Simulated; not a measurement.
Molecular dynamics on a 2×2×1 supercell (16 atoms) of InP (NiAs type), relaxed with r2SCAN. Forces come from PBEsol in a plane-wave code: Langevin thermostat and barostat (NPT), 2200 K, steps of 1 fs. Spin polarisation is off, nuclei are classical, and the run is far too short for thermal averages. The structure comes from a prototype and may be hypothetical.

```yaml
crystal:
  lattice:
    - [7.7065733782, 0.0, 0.0]
    - [-3.8532866891, 6.6740883216, 0.0]
    - [0.0, 0.0, 6.5534407443]
  atoms:
    - { symbol: In, position: [0.0, 0.0, 0.0] }
    - { symbol: In, position: [0.0, 0.0, 0.5] }
    - { symbol: P, position: [0.1666666667, 0.3333333333, 0.25] }
    - { symbol: P, position: [0.3333333333, 0.1666666667, 0.75] }
    - { symbol: In, position: [0.0, 0.5, 0.0] }
    - { symbol: In, position: [0.0, 0.5, 0.5] }
    - { symbol: P, position: [0.1666666667, 0.8333333333, 0.25] }
    - { symbol: P, position: [0.3333333333, 0.6666666667, 0.75] }
    - { symbol: In, position: [0.5, 0.0, 0.0] }
    - { symbol: In, position: [0.5, 0.0, 0.5] }
    - { symbol: P, position: [0.6666666667, 0.3333333333, 0.25] }
    - { symbol: P, position: [0.8333333333, 0.1666666667, 0.75] }
    - { symbol: In, position: [0.5, 0.5, 0.0] }
    - { symbol: In, position: [0.5, 0.5, 0.5] }
    - { symbol: P, position: [0.6666666667, 0.8333333333, 0.25] }
    - { symbol: P, position: [0.8333333333, 0.6666666667, 0.75] }
kpoints:
  mp_grid: { grid: [3, 3, 3] }
hamiltonian:
  xc: pbesol
scf:
  occupations: { method: fermi_dirac, width: 0.19 }
md:
  ensemble: npt_langevin
  temperature: 2200
  timestep: 1.0
  n_steps: 30
  initial_velocities: maxwell_boltzmann
  seed: 1474
```

Run as `dft run input.yaml --threads 4 --pin off --max-ram 3686MiB --backend cpu --events-out ev --progress --plain --runs-dir out`. Wall time 4.5 min on 4 threads of Arm Neoverse V2, on a shared host; peak host memory 1.3 GiB.

```csv
step,t (fs),T (K),free energy F from step 0 (meV/atom),kinetic energy (meV/atom),pressure (GPa),volume (Å³/atom),largest force (eV/Å)
0,0,2062,0.0,266.6,0.27,21.07,0.00
1,1,2072,0.3,267.8,0.29,21.07,0.11
2,2,2063,1.2,266.6,0.32,21.06,0.22
3,3,1939,2.7,250.6,0.30,21.06,0.33
4,4,1935,4.7,250.1,0.37,21.06,0.44
5,5,1903,7.2,246.0,0.45,21.05,0.55
6,6,1848,10.2,238.9,0.52,21.05,0.67
7,7,1971,13.7,254.7,0.73,21.05,0.79
8,8,2094,17.8,270.7,0.97,21.04,0.92
9,9,2324,22.8,300.5,1.30,21.03,1.06
10,10,2278,28.6,294.5,1.43,21.04,1.19
11,11,2280,34.8,294.7,1.59,21.04,1.33
12,12,2294,41.6,296.5,1.77,21.05,1.46
13,13,2257,49.0,291.7,1.93,21.06,1.60
14,14,2229,57.1,288.1,2.11,21.07,1.74
15,15,2320,66.0,299.8,2.36,21.08,1.88
16,16,2302,75.4,297.5,2.54,21.10,2.03
17,17,2283,85.6,295.2,2.73,21.12,2.19
18,18,2073,96.1,268.0,2.80,21.15,2.36
19,19,1877,106.6,242.7,2.88,21.17,2.51
20,20,1749,117.0,226.1,3.02,21.19,2.66
21,21,1740,127.6,224.9,3.25,21.20,2.80
22,22,1773,138.2,229.2,3.51,21.22,2.97
23,23,1716,148.7,221.8,3.70,21.23,3.14
24,24,1645,158.8,212.6,3.87,21.25,3.29
25,25,1676,168.1,216.7,4.07,21.27,3.39
26,26,1569,176.8,202.8,4.15,21.29,3.48
27,27,1481,185.0,191.4,4.24,21.32,3.55
28,28,1442,193.0,186.4,4.36,21.34,3.60
29,29,1432,200.6,185.1,4.47,21.37,3.63
30,30,1386,207.4,179.2,4.51,21.40,3.69
```

The temperature goes from 2062 K to 1386 K in 30 fs. The thermostat hasn't had time to restore it. The atoms start on their lattice sites with kinetic energy alone, so much of it first passes into potential energy.

Positions (Å) and forces (eV/Å) at step 30:
```
cell (Å): 7.747 0.000 0.000; -3.874 6.709 0.000; 0.000 0.000 6.588
In  -0.031   0.006  -0.061    -0.189  -1.199   1.826
In  -0.224   0.076   3.369     0.323  -0.448  -1.164
P    0.156   2.656   1.987    -2.936  -1.482  -1.567
P    1.485   1.140   5.040     2.223   0.598  -0.525
In  -1.931   3.429   0.091     0.740  -0.044   0.452
In  -1.945   3.345   3.415     1.458  -0.211  -0.997
P   -1.804   5.821   1.771    -1.532  -0.508  -0.409
P    0.157   4.620   5.225    -1.210  -0.564  -1.479
In   3.847  -0.051  -0.015    -0.943   0.892   0.432
In   3.972   0.016   3.135    -0.060   0.532   1.173
P    3.964   2.361   1.778     0.237  -0.665  -0.472
P    5.744   0.850   5.176    -0.408   1.027  -0.379
In   1.887   3.351  -0.180     0.913  -0.634   0.413
In   2.003   3.283   3.205     2.381  -0.397   2.789
P    1.649   5.211   1.802     1.045   1.730  -0.963
P    4.159   4.193   4.915    -2.043   1.374   0.870
```
